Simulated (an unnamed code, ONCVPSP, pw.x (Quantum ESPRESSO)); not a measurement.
**Equation-of-state test of one ONCV potential (titanium)**

titanium, optimised norm-conserving Vanderbilt (ONCV), made with ONCVPSP 4.0.1.1 (patched build) (LDA (Perdew-Wang 92), scalar-relativistic). Core [Ne] 3s2, reference 3p6 3d2 4s2. Waves: 4s: rc 3.05 bohr, ncon 4, nbas 8, qcut 2.1 1/bohr, 3 projectors, debl 1.7 Ha; 3p: rc 1.50 bohr, ncon 4, nbas 8, qcut 8.3 1/bohr, 1 projector; 3d: rc 2.50 bohr, ncon 3, nbas 7, qcut 7.2 1/bohr, 2 projectors, debl 3.6 Ha. Local part: polynomial inside 1.40 bohr (lpopt 5, dvloc0 8.5 Ha). Core correction: Teter function, fcfact 4, rcfact 1.45.

Atomic tests: cutoffs needed: 21 Ha and 25 Ha (the cutoffs (Ha) at which the residual kinetic energy of the hardest occupied pseudo-wave falls to 1 and 0.1 mHa per electron); ghost test: no bound ghost flagged; no localised positive-energy state flagged; largest excitation error: +228 meV (all-electron minus pseudo) for 3p6 3d1 4s0, out of 4 test configurations.

Crystal test: bcc Ti in pw.x 7.5, no spin, 15³ k-points, Fermi–Dirac smearing 0.01 Ry, cutoffs 60/240 Ry. The reference is all-electron LAPW (unnamed code) with the same functional, mesh and smearing; V0 and B0 come from Birch–Murnaghan fits to the pressures at five volumes. Errors are pseudo minus all-electron; Δ is the rms difference of the E(V) curves that follow from these fits, minima aligned, over ±6 % about the mean V0. Mesh and smearing are coarse, so the numbers serve the comparison and aren't converged zero-temperature values; the lattice is a test structure that the element need not adopt.

All-electron: a0 = 3.173 Å (V0 = 15.97 Å³/atom), B0 = 117.6 GPa.

Q: How far does the potential miss the all-electron equation of state?

A: mean pressure error (GPa): +1.28; a0 (Å): 3.185; a0 error (%): +0.38; B0 error (%): -4.0; Δ (meV/atom): 4.5. The largest radius (3.05 bohr) exceeds half the bond length (2.59 bohr), so the spheres overlap, which is one possible source of error among others.

| V (Å³/atom) | P all-electron (GPa) | P pseudo (GPa) |
| --- | --- | --- |
| 15.124 | 6.96 | 8.17 |
| 15.522 | 3.47 | 4.74 |
| 15.920 | 0.34 | 1.64 |
| 16.318 | -2.48 | -1.16 |
| 16.716 | -5.00 | -3.69 |

Q: At the middle volume, how do free energy and pressure move when the wave cutoff is lowered (ecutrho kept at four times it)?

A:

| cutoff (Ry) | shift of F (meV/atom) | shift of P (GPa) |
| --- | --- | --- |
| 27 | +5008.5 | -196.54 |
| 36 | +656.2 | -37.12 |
| 48 | +32.6 | -2.77 |

The run at the middle volume (120 k-points, 7 iterations) took about 8.4 s on one core of a shared host (Neoverse-V2, 96 threads, 742 GiB, load 41).
